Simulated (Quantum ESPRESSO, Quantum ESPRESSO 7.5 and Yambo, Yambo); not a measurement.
**KBr (Fm-3m): Bethe-Salpeter spectra with Yambo**

Wanted: excitons and ε₂ of KBr (Fm-3m), with cost.

Calculated with Quantum ESPRESSO 7.5 and Yambo 5.3.0; PBE and many-body steps on it, plane waves.

## Step 1: Set-up

It takes space group Fm-3m (No. 225, cubic). Conventional cell: a = 6.600 Å, b = 6.600 Å, c = 6.600 Å, α = 90.00°, β = 90.00°, γ = 90.00°. Nearest to K lie 6 Br at 3.30 Å. Nearest to Br lie 6 K at 3.30 Å. Farther neighbours and most contacts between anions are not listed.

The cell and positions come from the Crystallography Open Database and are kept as given unless a step says otherwise.

## Step 2: Empty states on the mesh, 4×4×4 mesh, 176 bands

This step: Quantum ESPRESSO 7.5; DFT, PBE, plane waves, norm-conserving pseudopotentials.

The sums over transitions need many empty states on a uniform mesh; this step solves for them.

pw.in reads:

```
&control
  calculation = 'nscf'
  prefix = 'x'
  outdir = 'o'
  pseudo_dir = 'pseudo'
/
&system
  ibrav = 0
  nat = 2
  ntyp = 2
  ecutwfc = 76.0
  nbnd = 176
  force_symmorphic = .true.
/
&electrons
  conv_thr = 1e-9
  electron_maxstep = 80
  diago_full_acc = .true.
  diago_thr_init = 5e-6
/
ATOMIC_SPECIES
  K 39.098 K.upf
  Br 79.904 Br.upf
CELL_PARAMETERS angstrom
  0.0000000000 3.3000000000 3.3000000000
  3.3000000000 0.0000000000 3.3000000000
  3.3000000000 3.3000000000 0.0000000000
ATOMIC_POSITIONS crystal
  K 0.0000000000 0.0000000000 0.0000000000
  Br 0.5000000000 0.5000000000 0.5000000000
K_POINTS automatic
  4 4 4 0 0 0
```

Command:

```
$ OMP_NUM_THREADS=1 mpirun -n 4 pw.x -nk 4 -in pw.in > pw.out
```

What it wrote:

```text
Program PWSCF v.7.5 starts

     This program is part of the open-source Quantum ESPRESSO suite
     for quantum simulation of materials; please cite
         "P. Giannozzi et al., J. Phys.:Condens. Matter 21 395502 (2009);
         "P. Giannozzi et al., J. Phys.:Condens. Matter 29 465901 (2017);
         "P. Giannozzi et al., J. Chem. Phys. 152 154105 (2020);
     in publications or presentations arising from this work. More details at

     Atomic positions and unit cell read from directory:
     o/x.save/

     Message from routine setup:
[...]
k =-0.3536-0.3536 0.3536 (  5444 PWs)   bands (ev):

[...]
[... 10 further rows ...]
    91.4865  91.5284  91.5284  93.1237  93.1237  93.7897  93.7897  94.3629
    94.6056  95.9446  95.9446  97.6017  97.8771  97.8992  98.1334  98.1334

          k = 0.3536 0.0000 0.0000 (  5425 PWs)   bands (ev):

     [... further k-points ...]

     highest occupied, lowest unoccupied level (ev):     2.0853    6.5214

     XML data file, pseudopotentials, collected wavefunctions

=------------------------------------------------------------------------------=
   JOB DONE.
=------------------------------------------------------------------------------=
```

Wall time 21 s (4 MPI ranks of Arm Neoverse V1, shared host); peak memory 0.54 GiB; 83 s of CPU time.

This step gave:

| Quantity | Value |
| --- | --- |
| gap | 4.436 eV |
| k of the valence top | 0, 0, 0 |
| k of the conduction bottom | 0, 0, 0 |
| least direct gap | 4.436 eV |
| k points computed | 8 |
| lowest point of the top converged band, above the valence top | 93.5197 eV |

On this mesh the gap is 4.436 eV.

The density comes from a self-consistent run that is not shown.

## Step 3: Conversion and set-up

This step: Yambo 5.3.0; conversion and set-up on PBE, plane waves, norm-conserving pseudopotentials.

The states are converted to the many-body program's format and the q mesh is built.

Command:

```
$ (cd o/x.save; p2y > p2y.log; mv SAVE ../..); yambo > setup.log
```

What it wrote:

```text
 Yambo, version 5.3.0

 [02] CORE Variables Setup
 =========================

  [02.01] Unit cells
  ==================

  Cell kind             :  FCC
  Atoms in the cell     :  K  Br
  number of K  atoms    :  1
  number of Br atoms    :  1

  List of atomic masses
  Mass of K     :  39.09800
  Mass of Br    :  79.90400

  List of atomic coordinates    : [cc]
  K1       :  0.000000  0.000000  0.000000  order 1
  Br1       :  6.236096  6.236096  6.236096  order 2

  Alat factors          :  6.236096  6.236096  6.236096 [a.u.]
  Direct lattice volume :  485.0298 [a.u.]
[...]
==========================================

 IBZ Q-points                                      :   8
 BZ  Q-points                                      :   64

 K/Q-points units:
 rlu = crystal or reduced units; cc = cartesian coordinates; iku = interal k-units

 Q [1]          [rlu]:  0.000000  0.000000  0.000000
 Q [2]          [rlu]: -0.15345E-16  0.40166E-16  0.25000
 Q [3]          [rlu]:  0.30690E-16 -0.80332E-16 -0.50000
[...]
Q [7]          [rlu]:  0.92343E-17 -0.50000     -0.50000
 Q [8]          [rlu]:  0.250000 -0.500000 -0.250000

  [03.01] X indexes
  =================

   [03.01.01] Sigma indexes
   ========================

 [06] Game Over & Game summary
```

## Step 4: Screening and self-energy, 4×4×4 mesh, 176 bands, screening to 163.3 eV

G0W0 replaces the xc potential by the self-energy, built once from these orbitals. Only a window of levels is corrected, while the sums run over the empty bands that the input names.

This step: G0W0 on PBE, plane waves, norm-conserving pseudopotentials.

gw1.in reads:

```
HF_and_locXC
gw0
dyson
ppa
em1d
rim_cut
RandQpts= 1000000
RandGvec= 1 RL
EXXRLvcs= 76 Ry
VXCRLvcs= 304 Ry
Chimod= "HARTREE"
% BndsRnXp
 1 | 176 |
%
NGsBlkXp= 12 Ry
% LongDrXp
 1 | 1 | 1 |
%
% GbndRnge
 1 | 176 |
%
DysSolver= "n"
ExtendOut
PPAPntXp= 27.21138 eV
% QPkrange
 1 | 1 | 12 | 15 |
%
```

Command:

```
$ OMP_NUM_THREADS=1 mpirun -n 4 yambo -F gw1.in -J gw1 -C gw1 > gw1.log
```

What it wrote:

```text
 Yambo, version 5.3.0

 [02] CORE Variables Setup
 =========================

  [... cell, symmetries and grids as in the set-up ...]

  [02.05] Energies & Occupations
  ==============================

  [X] === General ===
  [X] Electronic Temperature                        :  0.000000  0.000000 [eV K]
  [X] Bosonic    Temperature                        :  0.000000  0.000000 [eV K]
  [X] Finite Temperature mode                       : no
  [X] El. density                                   :  0.36174E+24 [cm-3]
[...]
Sx RL components                                 :   5577

   QP @ state[ 1 ] K range                          :  1  1
   QP @ state[ 1 ] b range                          :  12  15
   GF energies kind                                 : Perdew, Burke & Ernzerhof(X)+Perdew, Burke & Ernzerhof(C)
   GF WF`s kind                                     : Perdew, Burke & Ernzerhof(X)+Perdew, Burke & Ernzerhof(C)
   Xs energies kind                                 : Perdew, Burke & Ernzerhof(X)+Perdew, Burke & Ernzerhof(C)
   Xs WF`s kind                                     : Perdew, Burke & Ernzerhof(X)+Perdew, Burke & Ernzerhof(C)

 [11] Game Over & Game summary
```

This step gave:

| Item | Value |
| --- | --- |
| G0W0 gap on the points computed | 7.709 eV |
| starting gap on the mesh | 4.436 eV |
| k of the valence top | 0, 0, 0 |
| k of the conduction bottom | 0, 0, 0 |
| least direct G0W0 gap on the computed points | 7.709 eV |

The gap on the mesh goes from 4.44 eV to 7.71 eV, a correction of +3.27 eV.

The gap opens by 3.273 eV; the next steps shift the empty bands rigidly by 3.273 eV.

## Step 5: Empty states on the mesh, 4×4×4 mesh, 29 bands

This step: Quantum ESPRESSO 7.5; DFT, PBE, plane waves, norm-conserving pseudopotentials.

pw.in: that of step 2 with these lines changed.

```diff
@@ -11,3 +11,3 @@
   ecutwfc = 76.0
-  nbnd = 176
+  nbnd = 29
   force_symmorphic = .true.
```

Command:

```
$ OMP_NUM_THREADS=1 mpirun -n 4 pw.x -nk 4 -in pw.in > pw.out
```

What it wrote:

```text
[banner, memory and clock lines left out]
Program PWSCF v.7.5 starts

     Atomic positions and unit cell read from directory:
     o/x.save/

     Message from routine setup:
     using ibrav=0 with symmetry is DISCOURAGED, use correct ibrav instead

     G-vector sticks info

     bravais-lattice index     =            0
     lattice parameter (alat)  =       8.8192  a.u.
     unit-cell volume          =     485.0298 (a.u.)^3
     number of atoms/cell      =            2
     number of atomic types    =            2
     number of electrons       =        26.00
[...]
17.7590  17.7590  19.3450  19.3450  22.8682

          k = 0.1768 0.1768-0.1768 (  5414 PWs)   bands (ev):

[...]
17.0433  18.6079  19.9613  21.2266  21.2270

          k =-0.3536-0.3536 0.3536 (  5444 PWs)   bands (ev):

[...]
-9.1753  -8.9225   0.9089   1.7523   1.7523   8.6769  10.3200  11.8259
    11.8259  12.1624  12.1624  12.9999  13.2278  13.2278  15.8249  15.8249
    15.9413  18.0746  20.4397  20.4397  21.8521

          k = 0.3536 0.0000 0.0000 (  5425 PWs)   bands (ev):

     [... further k-points ...]

     highest occupied, lowest unoccupied level (ev):     2.0853    6.5214

     XML data file, pseudopotentials, collected wavefunctions
```

Wall time 3.7 s (4 MPI ranks); peak memory 0.25 GiB.

This step gave:

```yaml
gap: 4.436 eV
k_of_the_valence_top: 0, 0, 0
k_of_the_conduction_bottom: 0, 0, 0
least_direct_gap: 4.436 eV
k_points_computed: 8
lowest_point_of_the_top_converged_band_above_the_valence_top: 17.95 eV
```

On this mesh the gap is 4.436 eV.

## Step 6: Conversion and set-up

This step: Yambo 5.3.0; conversion and set-up on PBE, plane waves, norm-conserving pseudopotentials.

Command:

```
$ (cd o/x.save; p2y > p2y.log; mv SAVE ../..); yambo > setup.log
```

What it wrote:

```text
 Yambo, version 5.3.0

 [02] CORE Variables Setup
 =========================

  [02.01] Unit cells
  ==================

  Cell kind             :  FCC
  Atoms in the cell     :  K  Br
  number of K  atoms    :  1
  number of Br atoms    :  1

  List of atomic masses
  Mass of K     :  39.09800
  Mass of Br    :  79.90400

  List of atomic coordinates    : [cc]
  K1       :  0.000000  0.000000  0.000000  order 1
  Br1       :  6.236096  6.236096  6.236096  order 2

  Alat factors          :  6.236096  6.236096  6.236096 [a.u.]
  Direct lattice volume :  485.0298 [a.u.]
[...]
==========================================

 IBZ Q-points                                      :   8
 BZ  Q-points                                      :   64

 K/Q-points units:
 rlu = crystal or reduced units; cc = cartesian coordinates; iku = interal k-units

 Q [1]          [rlu]:  0.000000  0.000000  0.000000
 Q [2]          [rlu]: -0.15345E-16  0.40166E-16  0.25000
 Q [3]          [rlu]:  0.30690E-16 -0.80332E-16 -0.50000
[...]
Q [7]          [rlu]:  0.92343E-17 -0.50000     -0.50000
 Q [8]          [rlu]:  0.250000 -0.500000 -0.250000

  [03.01] X indexes
  =================

   [03.01.01] Sigma indexes
   ========================

 [06] Game Over & Game summary
```

[end of part 1 of 4]

[Paths, hosts, dates, memory and timing lines, banners, echoed tables and standing remarks are left out of the program output.]

[Logs are printed without paths, hosts, clocks, repeated set-up lines and the standing remarks that a program may print on its own settings, such as how far it seeks lower states.]

[Runs of the session that timed out or met a known fault of the program may be left out.]

[Hosts, paths, dates, database ids (printed as entryN), source tags and the programs' standing remarks are cut or masked in the printed files.]
